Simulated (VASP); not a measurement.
# TiTe2 in VASP: density of states with PBE+D3(BJ)

Aim: the density of states of TiTe2 with PBE+D3(BJ).

All numbers are computed with VASP 6.6.1; they aren't measurements. Logs are shortened: lines on timing, memory, paths and dates and some standing lists are left out, and cuts for length are marked.

### Step 1. The slab as given

The cell holds a slab with vacuum, 3 atoms: a = 3.680 Å, b = 3.680 Å, c = 32.000 Å, α = 90.00°, β = 90.00°, γ = 120.00°.

The cell was built by a generator and needn't be a form met in nature.

### Step 2. Density of states, PBE+D3(BJ)

POSCAR

```
TiTe2
1.0
    3.6798230275      0.0000000000      0.0000000000
   -1.8399115138      3.1868202232      0.0000000000
    0.0000000000      0.0000000000     32.0000000000
Ti Te
1 2
Direct
    0.0000000000      0.0000000000      0.5000000000
    0.3333333333      0.6666666667      0.5550640507
    0.6666666667      0.3333333333      0.4449359493
```

INCAR.step1

```
SYSTEM = TiTe2
PREC = Accurate
ENCUT = 520
EDIFF = 1E-6
ISMEAR = 0
SIGMA = 0.1
LREAL = .FALSE.
LASPH = .TRUE.
NELM = 100
ALGO = Fast
ISIF = 2
LWAVE = .FALSE.
LCHARG = .TRUE.
LMAXMIX = 4
LDIPOL = .TRUE.
IDIPOL = 3
DIPOL = 0.5 0.5 0.500
GGA = PE
IVDW = 12
NBANDS = 19
```

KPOINTS.step1

```
regular mesh
0
G
  15 15 1
  0 0 0
```

INCAR.step2

```
SYSTEM = TiTe2
PREC = Accurate
ENCUT = 520
EDIFF = 1E-6
ISMEAR = -5
SIGMA = 0.1
LREAL = .FALSE.
LASPH = .TRUE.
NELM = 100
ALGO = Fast
ISIF = 2
LWAVE = .FALSE.
LCHARG = .FALSE.
LMAXMIX = 4
LDIPOL = .TRUE.
IDIPOL = 3
DIPOL = 0.5 0.5 0.500
GGA = PE
IVDW = 12
LORBIT = 11
NEDOS = 2001
ICHARG = 11
```

KPOINTS.step2

```
regular mesh
0
G
  23 23 1
  0 0 0
```

Potentials or basis: VASP PAW PBE potentials, release 64 (Ti_sv, Te).

The run is started by

```
$ cat potpaw_PBE.64/Ti_sv/POTCAR potpaw_PBE.64/Te/POTCAR > POTCAR
$ cp INCAR.step1 INCAR
$ cp KPOINTS.step1 KPOINTS
$ mpirun -np 1 vasp_std > vasp.out
$ cp INCAR.step2 INCAR
$ cp KPOINTS.step2 KPOINTS
$ mpirun -np 1 vasp_std > vasp.out
```

OUTCAR:

```text
SYSTEM = TiTe2
   PREC = Accurate
   ENCUT = 520
   EDIFF = 1E-6
   ISMEAR = -5
   LREAL = .FALSE.
   LASPH = .TRUE.
   NELM = 100
   ISIF = 2
   GGA = PE
   IVDW = 12
   LORBIT = 11
   ICHARG = 11
 IVDW          = 12

 ion  position               nearest neighbor table
   1  0.000  0.000  0.500-   2 2.76   3 2.76   2 2.76   3 2.76   3 2.76   2 2.76
   2  0.333  0.667  0.555-   1 2.76   1 2.76   1 2.76
   3  0.667  0.333  0.445-   1 2.76   1 2.76   1 2.76

  LATTYP: Found a hexagonal cell.
 ALAT       =     3.6798230275
 C/A-ratio  =     8.6960703710

  Lattice vectors:

 A1 = (   3.6798230275,   0.0000000000,   0.0000000000)
 A2 = (  -1.8399115138,   3.1868202232,   0.0000000000)
 A3 = (   0.0000000000,   0.0000000000,  32.0000000000)

Analysis of symmetry for initial positions (statically):
=====================================================================
 Subroutine PRICEL returns:
 Original cell was already a primitive cell.

 Routine SETGRP: Setting up the symmetry group for a
 hexagonal supercell.

 Subroutine GETGRP returns: Found 12 space group operations
 (whereof 12 operations were pure point group operations)
 out of a pool of 24 trial point group operations.

The static configuration has the point symmetry D_3d.

Analysis of symmetry for dynamics (positions and initial velocities):
=====================================================================
 Subroutine PRICEL returns:
 Original cell was already a primitive cell.

 Routine SETGRP: Setting up the symmetry group for a
 hexagonal supercell.

 Subroutine GETGRP returns: Found 12 space group operations
 (whereof 12 operations were pure point group operations)
 out of a pool of 24 trial point group operations.

The dynamic configuration has the point symmetry D_3d.

 Subroutine INISYM returns: Found 12 space group operations
 (whereof 12 operations are pure point group operations),
 and found     1 'primitive' translations

----------------------------------------------------------------------------------------

                                     Primitive cell

  volume of cell :     375.2619

  direct lattice vectors                    reciprocal lattice vectors
     3.679823027  0.000000000  0.000000000     0.271752199  0.156896205  0.000000000
    -1.839911514  3.186820223  0.000000000     0.000000000  0.313792411  0.000000000
     0.000000000  0.000000000 32.000000000     0.000000000  0.000000000  0.031250000

  length of vectors
     3.679823027  3.679823027 32.000000000     0.313792411  0.313792411  0.031250000

  position of ions in fractional coordinates (direct lattice)
     0.000000000  0.000000000  0.500000000
     0.333333333  0.666666667  0.555064051
     0.666666667  0.333333333  0.444935949

  ion indices of the primitive-cell ions
   primitive index   ion index
                 1           1
                 2           2
                 3           3

----------------------------------------------------------------------------------------

 KPOINTS: regular mesh

Automatic generation of k-mesh.
 Grid dimensions read from file:
 generate k-points for:   23   23    1

 Generating k-lattice:

  Cartesian coordinates                     Fractional coordinates (reciprocal lattice)
     0.011815313  0.006821574  0.000000000     0.043478261  0.000000000  0.000000000
     0.000000000  0.013643148  0.000000000     0.000000000  0.043478261  0.000000000
     0.000000000  0.000000000  0.031250000     0.000000000  0.000000000  1.000000000

  Length of vectors
     0.013643148  0.013643148  0.031250000

  Shift w.r.t. Gamma in fractional coordinates (k-lattice)
     0.000000000  0.000000000  0.000000000

 TETIRR: Found    276 inequivalent tetrahedra from     3174

 Subroutine IBZKPT returns following result:
 ===========================================

 Found     56 irreducible k-points:

 Following reciprocal coordinates:
            Coordinates               Weight
  0.000000  0.000000  0.000000      1.000000
  0.043478  0.000000  0.000000      6.000000
  0.086957  0.000000  0.000000      6.000000
  0.130435 -0.000000  0.000000      6.000000
  0.173913  0.000000  0.000000      6.000000
  0.217391  0.000000  0.000000      6.000000
[... 16 lines left out ...]
  0.478261  0.043478  0.000000      6.000000
  0.086957  0.086957  0.000000      6.000000
 [... further k-points ...]
   k-points           NKPTS =     56   k-points in BZ     NKDIM =     56   number of bands    NBANDS=     16
   number of dos      NEDOS =   2001   number of ions     NIONS =      3
   total plane-waves  NPLWV = 188160
   dimension x,y,z NGX =    28 NGY =   28 NGZ =  240
   dimension x,y,z NGXF=    56 NGYF=   56 NGZF=  480
   ions per type =               1   2
   NGX,Y,Z   is equivalent  to a cutoff of  12.65, 12.65, 12.47 a.u.
   NGXF,Y,Z  is equivalent  to a cutoff of  25.30, 25.30, 24.94 a.u.
 SYSTEM =  TiTe2
   PREC   = accura    normal or accurate (medium, high low for compatibility)
   ISTART =      0    job   : 0-new  1-cont  2-samecut
   ICHARG =     11    charge: 1-file 2-atom 10-const
   ISPIN  =      1    spin polarized calculation?
   LNONCOLLINEAR =      F non collinear calculations
   LSORBIT =      F    spin-orbit coupling
   LASPH  =      T    aspherical Exc in radial PAW
   ENCUT  =  520.0 eV  38.22 Ry    6.18 a.u.   6.84  6.84 59.50*2*pi/ulx,y,z
   NELM   =    100;   NELMIN=  2; NELMDL=  0     # of ELM steps
   EDIFF  = 0.1E-05   stopping-criterion for ELM
   LREAL  =      F    real-space projection
   EDIFFG = 0.1E-04   stopping-criterion for IOM
   NSW    =      0    number of steps for IOM
   IBRION =     -1    ionic relax: 0-MD 1-quasi-New 2-CG
   NFREE  =      0    steps in history (QN), initial steepest desc. (CG)
   ISIF   =      2    stress and relaxation
   ISYM   =      2    0-nonsym 1-usesym 2-fastsym
   POTIM  = 0.5000    time-step for ionic-motion
   TEBEG  =    0.0;   TEEND  =   0.0 temperature during run
   PSTRESS=    0.0 pullay stress
   NELECT =      24.0000    total number of electrons
   NUPDOWN=      -1.0000    fix difference up-down
   EMIN   =  10.00;   EMAX   =-10.00  energy-range for DOS
   EFERMI =   0.00;   METHOD = LEGACY
   ISMEAR =    -5;   SIGMA  =   0.10  broadening in eV -4-tet -1-fermi 0-gaus
   EFERMI_NEDOS =   21; number of points for ismear=-14 and -15
   IALGO  =     68    algorithm
   IMIX   =      4    mixing-type and parameters
     AMIX     =   0.40;   BMIX     =  1.00
     AMIX_MAG =   1.60;   BMIX_MAG =  1.00
  volume/ion in A,a.u.               =     125.09       844.13
  Fermi-wavevector in a.u.,A,eV,Ry     =   0.654687  1.237179  5.831663  0.428615
  Thomas-Fermi vector in A             =   1.725324
   LORBIT       =     11    0 simple, 1 ext, 2 COOP (PROOUT), +10 PAW based schemes
   GGA     = PE    functional components
   LHFCALC =     F    Hartree Fock is set to
   AEXX    =    0.0000 exact exchange contribution
   IVDW    =    12    specifies the selected vdW correction
   LEPSILON=     F    determine dielectric tensor
   LRPA    =     F    only Hartree local field effects (RPA)
 non-spin polarized calculation
 RMM-DIIS sequential band-by-band and
 Fermi weights with tetrahedron method with Bloechl corrections
  energy-cutoff  :      520.00
  volume of cell :      375.26
 maximum number of plane-waves:     10151
 NGX is ok and might be reduce to    28

 number of electron      24.0000002 magnetization

 dipolmoment           0.000000      0.000000      0.000000 electrons x Angstroem

 Free energy of the ion-electron system (eV)
  ---------------------------------------------------
  ext. energy  EPLUGINS =         0.00000000
  ---------------------------------------------------
  free energy    TOTEN  =       -16.16585200 eV

  energy without entropy =      -16.16585200  energy(sigma->0) =      -16.16585200

 E-fermi :  -2.2700     XC(G=0):  -2.4740

 val. band max:       -2.2818303568   @ k =   0.4348   0.0435   0.0000
 cond. band min:      -2.2879652825   @ k =   0.3043   0.0000   0.0000
 fundamental gap:     -0.0061349257
 Fermi energy:        -2.2700167525

 k-point     1 :       0.0000    0.0000    0.0000
  band No.  band energies     occupation
      1     -59.6922      2.00000
      2     -35.9437      2.00000
      3     -35.9437      2.00000
      4     -35.9197      2.00000
      5     -14.4976      2.00000
      6     -13.6914      2.00000
[... 8 lines left out ...]
     15      -0.9384      0.00000
     16       1.2334      0.00000

 k-point     2 :       0.0435    0.0000    0.0000
  band No.  band energies     occupation
      1     -59.6921      2.00000
      2     -35.9447      2.00000
      3     -35.9439      2.00000
      4     -35.9194      2.00000
      5     -14.4750      2.00000
      6     -13.6757      2.00000
[... 8 lines left out ...]
     15      -0.8943      0.00000
     16       1.1221      0.00000

 k-point     3 :       0.0870    0.0000    0.0000
  band No.  band energies     occupation
      1     -59.6919      2.00000
      2     -35.9476      2.00000
      3     -35.9446      2.00000
      4     -35.9187      2.00000
      5     -14.4077      2.00000
      6     -13.6292      2.00000
[... 8 lines left out ...]
     15      -0.8028      0.00000
     16       0.7133      0.00000
[... 362 lines left out ...]
 k-point    23 :       0.4783    0.0435    0.0000
  band No.  band energies     occupation
      1     -59.6879      2.00000
      2     -35.9975      2.00000
      3     -35.9569      2.00000
      4     -35.9070      2.00000
      5     -12.7333      2.00000
      6     -12.6648      2.00000
[... 8 lines left out ...]
     15      -0.6341      0.00000
     16       0.7123      0.00000

 k-point    24 :       0.0870    0.0870    0.0000
  band No.  band energies     occupation
      1     -59.6913      2.00000
      2     -35.9548      2.00000
      3     -35.9465      2.00000
      4     -35.9170      2.00000
      5     -14.2322      2.00000
      6     -13.5092      2.00000
[... 8 lines left out ...]
     15      -0.8006      0.00000
     16       0.3844      0.00000

 [... further k-points ...]

------------------------ aborting loop because EDIFF is reached ----------------------------------------

 vacuum level on the upper side and lower side of the slab       (xc-potential included)        -0.006        -0.006

 Edisp (eV)   -1.07856

 E8    (eV) :    -0.5286

  FORCE on cell =-STRESS in cart. coord.  units (eV):
  Direction    XX          YY          ZZ          XY          YZ          ZX
  --------------------------------------------------------------------------------------
  -------------------------------------------------------------------------------------
  Total      -0.05819    -0.05819    -0.10833     0.00000     0.00000     0.00000
  in kB      -0.24842    -0.24842    -0.46251     0.00000     0.00000     0.00000
  external pressure =       -0.32 kB  Pullay stress =        0.00 kB

 VOLUME and BASIS-vectors are now :
 -----------------------------------------------------------------------------
  energy-cutoff  :      520.00
  volume of cell :      375.26
      direct lattice vectors                 reciprocal lattice vectors
     3.679823027  0.000000000  0.000000000     0.271752199  0.156896205  0.000000000
    -1.839911514  3.186820223  0.000000000     0.000000000  0.313792411  0.000000000
     0.000000000  0.000000000 32.000000000     0.000000000  0.000000000  0.031250000

 POSITION                                       TOTAL-FORCE (eV/Angst)
 -----------------------------------------------------------------------------------
      0.00000      0.00000     16.00000        -0.000000      0.000000      0.000000
     -0.00000      2.12455     17.76205        -0.000000     -0.000000      0.008780
      1.83991      1.06227     14.23795         0.000000      0.000000     -0.008780
 -----------------------------------------------------------------------------------
    total drift:                               -0.000000     -0.000000      0.000000

  FREE ENERGIE OF THE ION-ELECTRON SYSTEM (eV)
  ---------------------------------------------------
  free  energy   TOTEN  =       -17.2444103823 eV

  energy  without entropy=      -17.2444103823  energy(sigma->0) =      -17.24441038

 vacuum level on the upper side and lower side of the slab         2.465         2.465

 total charge

# of ion       s       p       d       tot
------------------------------------------
    1        2.170   6.128   1.873  10.171
    2        1.385   2.005   0.037   3.428
    3        1.385   2.005   0.037   3.428
--------------------------------------------------
tot          4.940  10.139   1.948  17.026
```

It took 8 min on 1 thread of Intel Xeon 6975P-C (Granite Rapids), shared host; peak memory 0.66 GiB.

Results:

- Valence electrons inside the program's atomic spheres: Ti 10.17; Te 3.43
- Dispersion energy per atom: -0.360 eV

States per cell in windows of 0.5 eV (zero at the Fermi level; states under -8 eV left out):
```csv
from (eV),total,Ti1_d,Te2_p,Te3_p,Ti1_p,Ti1_s,Te2_s
-8.0,0.00,0.00,0.00,0.00,0.00,0.00,0.00
-7.5,0.00,0.00,0.00,0.00,0.00,0.00,0.00
-7.0,0.00,0.00,0.00,0.00,0.00,0.00,0.00
-6.5,0.00,0.00,0.00,0.00,0.00,0.00,0.00
-6.0,0.00,0.00,0.00,0.00,0.00,0.00,0.00
-5.5,0.00,0.00,0.00,0.00,0.00,0.00,0.00
-5.0,0.46,0.03,0.07,0.07,0.00,0.02,0.00
-4.5,1.14,0.05,0.18,0.18,0.02,0.04,0.01
-4.0,1.58,0.09,0.25,0.25,0.03,0.04,0.02
-3.5,0.60,0.07,0.10,0.10,0.01,0.01,0.01
-3.0,1.42,0.19,0.23,0.23,0.03,0.01,0.01
-2.5,1.51,0.29,0.26,0.26,0.01,0.01,0.01
-2.0,2.34,0.45,0.41,0.41,0.04,0.01,0.01
-1.5,1.78,0.35,0.31,0.31,0.03,0.01,0.01
-1.0,0.71,0.12,0.13,0.13,0.02,0.00,0.00
-0.5,0.50,0.21,0.05,0.05,0.00,0.00,0.00
0.0,1.47,0.91,0.06,0.06,0.00,0.00,0.00
0.5,0.64,0.41,0.03,0.03,0.00,0.00,0.00
1.0,3.02,1.95,0.19,0.19,0.01,0.01,0.01
1.5,1.52,1.14,0.06,0.06,0.00,0.01,0.00
2.0,1.30,0.74,0.07,0.07,0.01,0.00,0.01
2.5,0.58,0.30,0.05,0.05,0.00,0.00,0.01
3.0,0.05,0.02,0.01,0.01,0.00,0.00,0.00
3.5,0.00,0.00,0.00,0.00,0.00,0.00,0.00
4.0,0.00,0.00,0.00,0.00,0.00,0.00,0.00
4.5,0.00,0.00,0.00,0.00,0.00,0.00,0.00
5.0,0.00,0.00,0.00,0.00,0.00,0.00,0.00
5.5,0.00,0.00,0.00,0.00,0.00,0.00,0.00
```

Caveat: tetrahedron occupations give inexact forces and stress in metals. The run has no spin-orbit coupling, so splittings on Te are missing.
